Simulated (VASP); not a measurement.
# PbSe in VASP: relaxation of the atoms with PBE+D3(BJ)

Aim: the relaxation of the atoms of PbSe with PBE+D3(BJ).

All numbers are computed with VASP 6.6.1; they aren't measurements. Logs are shortened: lines on timing, memory, paths and dates and some standing lists are left out, and cuts for length are marked.

## 1. The slab as given

The cell holds a slab with vacuum, 12 atoms: a = 4.338 Å, b = 4.338 Å, c = 29.337 Å, α = 90.00°, β = 90.00°, γ = 90.00°.

The cell was built by a generator and needn't be a form met in nature.

## 2. Relaxation of the atoms, PBE+D3(BJ)

The input, INCAR:

```
  PREC = Accurate
  ENCUT = 520
  EDIFF = 1E-7
  ISMEAR = 0
  SIGMA = 0.03
  LREAL = F
  LASPH = T
  NELM = 120
  ALGO = Fast
  ISIF = 2
  LWAVE = F
  LCHARG = F
  LDIPOL = T
  IDIPOL = 3
  DIPOL = 0.5 0.5 0.500
  GGA = PE
  IVDW = 12
  IBRION = 2
  NSW = 90
  EDIFFG = -0.01
  KPAR = 4
```

The input, KPOINTS:

```
regular mesh
0
Gamma
  6 6 1
```

The input, POSCAR:

```
PbSe
1.0
    4.3378172600      0.0000000000      0.0000000000
    0.0000000000      4.3378172600      0.0000000000
    0.0000000000      0.0000000000     29.3365000000
Pb Se
6 6
Direct
    0.0000000000      0.0000000000      0.2386106000
    0.5000000000      0.5000000000      0.3431663600
    0.0000000000      1.0000000000      0.4477221200
    0.5000000000      0.5000000000      0.5522778800
    0.0000000000      1.0000000000      0.6568336400
    0.5000000000      0.5000000000      0.7613894000
    0.5000000000      0.5000000000      0.2386106000
    0.0000000000      1.0000000000      0.3431663600
    0.5000000000      0.5000000000      0.4477221200
    0.0000000000      1.0000000000      0.5522778800
    0.5000000000      0.5000000000      0.6568336400
    0.0000000000      1.0000000000      0.7613894000
```

Potentials or basis: VASP PAW PBE potentials, release 64 (Pb_d, Se).

Started as:

```sh
> cat potpaw_PBE.64/Pb_d/POTCAR potpaw_PBE.64/Se/POTCAR > POTCAR
> mpirun -np 4 vasp_std > vasp.out
```

OUTCAR:

```text
PREC = Accurate
   ENCUT = 520
   EDIFF = 1E-7
   ISMEAR = 0
   LREAL = F
   LASPH = T
   NELM = 120
   ISIF = 2
   GGA = PE
   IVDW = 12
   IBRION = 2
   NSW = 90
   EDIFFG = -0.01
 IVDW          = 12

 ion  position               nearest neighbor table
   1  0.000  0.000  0.239-   7 3.07   7 3.07   7 3.07   7 3.07   8 3.07
   2  0.500  0.500  0.343-   8 3.07   8 3.07   8 3.07   8 3.07   7 3.07   9 3.07
   3  0.000  0.000  0.448-   9 3.07   9 3.07   9 3.07   9 3.07  10 3.07   8 3.07
   4  0.500  0.500  0.552-  10 3.07  10 3.07  10 3.07  10 3.07   9 3.07  11 3.07
   5  0.000  0.000  0.657-  11 3.07  11 3.07  11 3.07  11 3.07  12 3.07  10 3.07
   6  0.500  0.500  0.761-  12 3.07  12 3.07  12 3.07  12 3.07  11 3.07
   7  0.500  0.500  0.239-   1 3.07   1 3.07   1 3.07   1 3.07   2 3.07
   8  0.000  0.000  0.343-   2 3.07   2 3.07   2 3.07   2 3.07   1 3.07   3 3.07
   9  0.500  0.500  0.448-   3 3.07   3 3.07   3 3.07   3 3.07   4 3.07   2 3.07
  10  0.000  0.000  0.552-   4 3.07   4 3.07   4 3.07   4 3.07   3 3.07   5 3.07
  11  0.500  0.500  0.657-   5 3.07   5 3.07   5 3.07   5 3.07   6 3.07   4 3.07
  12  0.000  0.000  0.761-   6 3.07   6 3.07   6 3.07   6 3.07   5 3.07

  LATTYP: Found a simple tetragonal cell.
 ALAT       =     4.3378172600
 C/A-ratio  =     6.7629635463

  Lattice vectors:

 A1 = (   4.3378172600,   0.0000000000,   0.0000000000)
 A2 = (   0.0000000000,   4.3378172600,   0.0000000000)
 A3 = (   0.0000000000,   0.0000000000,  29.3365000000)

Analysis of symmetry for initial positions (statically):
=====================================================================
 Subroutine PRICEL returns:
 Original cell was already a primitive cell.

 Routine SETGRP: Setting up the symmetry group for a
 simple tetragonal supercell.

 Subroutine GETGRP returns: Found 16 space group operations
 (whereof  8 operations were pure point group operations)
 out of a pool of 16 trial point group operations.

The static configuration has the point symmetry C_4v.
 The point group associated with its full space group is D_4h.

Analysis of symmetry for dynamics (positions and initial velocities):
=====================================================================
 Subroutine PRICEL returns:
 Original cell was already a primitive cell.

 Routine SETGRP: Setting up the symmetry group for a
 simple tetragonal supercell.

 Subroutine GETGRP returns: Found 16 space group operations
 (whereof  8 operations were pure point group operations)
 out of a pool of 16 trial point group operations.

The dynamic configuration has the point symmetry C_4v.
 The point group associated with its full space group is D_4h.

 Subroutine INISYM returns: Found 16 space group operations
 (whereof  8 operations are pure point group operations),
 and found     1 'primitive' translations

----------------------------------------------------------------------------------------

                                     Primitive cell

  volume of cell :     552.0149

  direct lattice vectors                    reciprocal lattice vectors
     4.337817260  0.000000000  0.000000000     0.230530689  0.000000000  0.000000000
     0.000000000  4.337817260  0.000000000     0.000000000  0.230530689  0.000000000
     0.000000000  0.000000000 29.336500000     0.000000000  0.000000000  0.034087229

  length of vectors
     4.337817260  4.337817260 29.336500000     0.230530689  0.230530689  0.034087229

  position of ions in fractional coordinates (direct lattice)
     0.000000000  0.000000000  0.238610600
     0.500000000  0.500000000  0.343166360
     0.000000000  0.000000000  0.447722120
     0.500000000  0.500000000  0.552277880
     0.000000000  0.000000000  0.656833640
     0.500000000  0.500000000  0.761389400
     0.500000000  0.500000000  0.238610600
     0.000000000  0.000000000  0.343166360
     0.500000000  0.500000000  0.447722120
     0.000000000  0.000000000  0.552277880
     0.500000000  0.500000000  0.656833640
     0.000000000  0.000000000  0.761389400

  ion indices of the primitive-cell ions
   primitive index   ion index
                 1           1
                 2           2
                 3           3
                 4           4
                 5           5
                 6           6
                 7           7
                 8           8
                 9           9
                10          10
                11          11
                12          12

[... 31 lines left out ...]
  0.500000  0.000000  0.000000      2.000000
  0.166667  0.166667  0.000000      4.000000
  0.333333  0.166667  0.000000      8.000000
  0.500000  0.166667  0.000000      4.000000
  0.333333  0.333333  0.000000      4.000000
  0.500000  0.333333  0.000000      4.000000
  0.500000  0.500000  0.000000      1.000000
   k-points           NKPTS =     10   k-points in BZ     NKDIM =     10   number of bands    NBANDS=     72
   number of dos      NEDOS =    301   number of ions     NIONS =     12
   total plane-waves  NPLWV = 229376
   dimension x,y,z NGX =    32 NGY =   32 NGZ =  224
   dimension x,y,z NGXF=    64 NGYF=   64 NGZF=  448
   ions per type =               6   6
   NGX,Y,Z   is equivalent  to a cutoff of  12.26, 12.26, 12.69 a.u.
   NGXF,Y,Z  is equivalent  to a cutoff of  24.53, 24.53, 25.39 a.u.
 SYSTEM =  unknown system
   PREC   = accura    normal or accurate (medium, high low for compatibility)
   ISTART =      0    job   : 0-new  1-cont  2-samecut
   ICHARG =      2    charge: 1-file 2-atom 10-const
   ISPIN  =      1    spin polarized calculation?
   LNONCOLLINEAR =      F non collinear calculations
   LSORBIT =      F    spin-orbit coupling
   LASPH  =      T    aspherical Exc in radial PAW
   ENCUT  =  520.0 eV  38.22 Ry    6.18 a.u.   8.07  8.07 54.55*2*pi/ulx,y,z
   NELM   =    120;   NELMIN=  2; NELMDL= -5     # of ELM steps
   EDIFF  = 0.1E-06   stopping-criterion for ELM
   LREAL  =      F    real-space projection
   EDIFFG = -.1E-01   stopping-criterion for IOM
   NSW    =     90    number of steps for IOM
   IBRION =      2    ionic relax: 0-MD 1-quasi-New 2-CG
   NFREE  =      1    steps in history (QN), initial steepest desc. (CG)
   ISIF   =      2    stress and relaxation
   ISYM   =      2    0-nonsym 1-usesym 2-fastsym
   POTIM  = 0.5000    time-step for ionic-motion
   TEBEG  =    0.0;   TEEND  =   0.0 temperature during run
   PSTRESS=    0.0 pullay stress
   NELECT =     120.0000    total number of electrons
   NUPDOWN=      -1.0000    fix difference up-down
   EMIN   =  10.00;   EMAX   =-10.00  energy-range for DOS
   EFERMI =   0.00;   METHOD = LEGACY
   ISMEAR =     0;   SIGMA  =   0.03  broadening in eV -4-tet -1-fermi 0-gaus
   EFERMI_NEDOS =   21; number of points for ismear=-14 and -15
   IALGO  =     68    algorithm
   IMIX   =      4    mixing-type and parameters
     AMIX     =   0.40;   BMIX     =  1.00
     AMIX_MAG =   1.60;   BMIX_MAG =  1.00
  volume/ion in A,a.u.               =      46.00       310.43
  Fermi-wavevector in a.u.,A,eV,Ry     =   0.984355  1.860161 13.183423  0.968954
  Thomas-Fermi vector in A             =   2.115581
   LORBIT       =      0    0 simple, 1 ext, 2 COOP (PROOUT), +10 PAW based schemes
   GGA     = PE    functional components
   LHFCALC =     F    Hartree Fock is set to
   AEXX    =    0.0000 exact exchange contribution
   IVDW    =    12    specifies the selected vdW correction
   LEPSILON=     F    determine dielectric tensor
   LRPA    =     F    only Hartree local field effects (RPA)
 conjugate gradient relaxation of ions
 non-spin polarized calculation
 RMM-DIIS sequential band-by-band and
 Gauss-broadening in eV      SIGMA  =   0.03
  energy-cutoff  :      520.00
  volume of cell :      552.01
 maximum number of plane-waves:     14984
   NGX = 17   NGY = 17   NGZ =109

--------------------------------------- Ionic step        1  -------------------------------------------

 number of electron     120.0000017 magnetization

 Free energy of the ion-electron system (eV)
  ---------------------------------------------------
  ext. energy  EPLUGINS =         0.00000000
  ---------------------------------------------------
  free energy    TOTEN  =       -48.62675420 eV

  energy without entropy =      -48.62675420  energy(sigma->0) =      -48.62675420

------------------------ aborting loop because EDIFF is reached ----------------------------------------

 Edisp (eV)   -3.84335

 E8    (eV) :    -1.8222
[... 135 lines left out ...]
  FREE ENERGIE OF THE ION-ELECTRON SYSTEM (eV)
  ---------------------------------------------------
  free  energy   TOTEN  =       -52.5592696599 eV

  energy  without entropy=      -52.5592696599  energy(sigma->0) =      -52.55926966

[... ionic steps 4 to 11 ...]

--------------------------------------- Ionic step       12  -------------------------------------------

 number of electron     120.0000024 magnetization

------------------------ aborting loop because EDIFF is reached ----------------------------------------
[... 45 lines left out ...]
--------------------------------------- Ionic step       13  -------------------------------------------

 number of electron     120.0000024 magnetization

 dipolmoment           0.000000      0.000000      0.000000 electrons x Angstroem

------------------------ aborting loop because EDIFF is reached ----------------------------------------

 Edisp (eV)   -3.85449

 E8    (eV) :    -1.8283
[... 41 lines left out ...]
--------------------------------------- Ionic step       14  -------------------------------------------

 number of electron     120.0000024 magnetization

 dipolmoment           0.000000      0.000000     -0.000000 electrons x Angstroem

 Free energy of the ion-electron system (eV)
  ---------------------------------------------------
  ext. energy  EPLUGINS =         0.00000000
  ---------------------------------------------------
  free energy    TOTEN  =       -48.72042497 eV

  energy without entropy =      -48.72042497  energy(sigma->0) =      -48.72042497

 E-fermi :   1.4587     XC(G=0):  -6.3337

 val. band max:        1.2772393749   @ k =   0.5000   0.0000   0.0000
 cond. band min:       2.1579280108   @ k =   0.5000   0.0000   0.0000
 fundamental gap:      0.8806886359
 Fermi energy:         1.4587419913

 k-point     1 :       0.0000    0.0000    0.0000
  band No.  band energies     occupation
      1     -15.4303      2.00000
      2     -15.4107      2.00000
      3     -15.4018      2.00000
      4     -15.3465      2.00000
      5     -15.3396      2.00000
      6     -15.3288      2.00000
[... 739 lines left out ...]
     71       6.3491      0.00000
     72       6.3491      0.00000

------------------------ aborting loop because EDIFF is reached ----------------------------------------

 vacuum level on the upper side and lower side of the slab       (xc-potential included)        -0.006        -0.006

 Edisp (eV)   -3.85478

 E8    (eV) :    -1.8285

  FORCE on cell =-STRESS in cart. coord.  units (eV):
  Direction    XX          YY          ZZ          XY          YZ          ZX
  --------------------------------------------------------------------------------------
  -------------------------------------------------------------------------------------
  Total       0.09056     0.09056    -0.27255     0.00000     0.00000     0.00000
  in kB       0.26286     0.26286    -0.79104     0.00000     0.00000     0.00000
  external pressure =       -0.09 kB  Pullay stress =        0.00 kB
[... 27 lines left out ...]
  FREE ENERGIE OF THE ION-ELECTRON SYSTEM (eV)
  ---------------------------------------------------
  free  energy   TOTEN  =       -52.5752097138 eV

  energy  without entropy=      -52.5752097138  energy(sigma->0) =      -52.57520971

 reached required accuracy - stopping structural energy minimisation

 vacuum level on the upper side and lower side of the slab         5.762         5.762
```

Run time: 17 min. Hardware: 4 MPI ranks of AMD EPYC 9R45 (Zen 5), shared host; peak memory 0.76 GiB.

What came out:

* Free energy: -52.5752 eV
* Energy gained by relaxing: 8.8 meV/atom
* Ionic steps: 14
* Largest force after relaxing: 0.010 eV/Å
* Band gap on the k mesh: 0.88 eV, direct
* Dispersion energy per atom: -0.321 eV

Forces on the atoms (eV/Å):
```
Pb   0.000  0.000 -0.001
Pb   0.000  0.000  0.010
Pb   0.000  0.000  0.004
Pb   0.000  0.000 -0.004
Pb   0.000  0.000 -0.010
Pb   0.000  0.000  0.001
Se   0.000  0.000 -0.004
Se   0.000  0.000  0.009
Se   0.000  0.000  0.003
Se   0.000  0.000 -0.003
Se   0.000  0.000 -0.009
Se   0.000  0.000  0.004
```

Step by step:
```tsv
step	energy change (eV)	largest force (eV/Å)	pressure (GPa)
1	0.0000	0.3244	-0.32
2	-0.0284	0.2966	-0.32
3	-0.0892	0.1476	-0.20
4	-0.0333	0.4784	0.41
5	-0.1017	0.0666	-0.09
6	-0.1024	0.0665	-0.05
7	-0.1024	0.0669	-0.06
8	-0.1036	0.0487	-0.05
9	-0.1043	0.0403	-0.04
10	-0.1048	0.0182	-0.03
11	-0.1048	0.0154	-0.02
12	-0.1050	0.0131	-0.02
13	-0.1051	0.0106	-0.01
14	-0.1051	0.0098	-0.01
```

Final structure:
```
CELL_PARAMETERS angstrom
4.33782 0.00000 0.00000
0.00000 4.33782 0.00000
0.00000 0.00000 29.33650
ATOMIC_POSITIONS crystal
Pb 0.00000 0.00000 0.24226
Pb 0.50000 0.50000 0.33991
Pb 0.00000 0.00000 0.44928
Pb 0.50000 0.50000 0.55072
Pb 0.00000 0.00000 0.66009
Pb 0.50000 0.50000 0.75774
Se 0.50000 0.50000 0.24003
Se 0.00000 0.00000 0.34103
Se 0.50000 0.50000 0.44868
Se 0.00000 0.00000 0.55132
Se 0.50000 0.50000 0.65897
Se 0.00000 0.00000 0.75997
```

Caveat: spin-orbit coupling is left out, which as a rule narrows the gap of such compounds by several tenths of an eV.
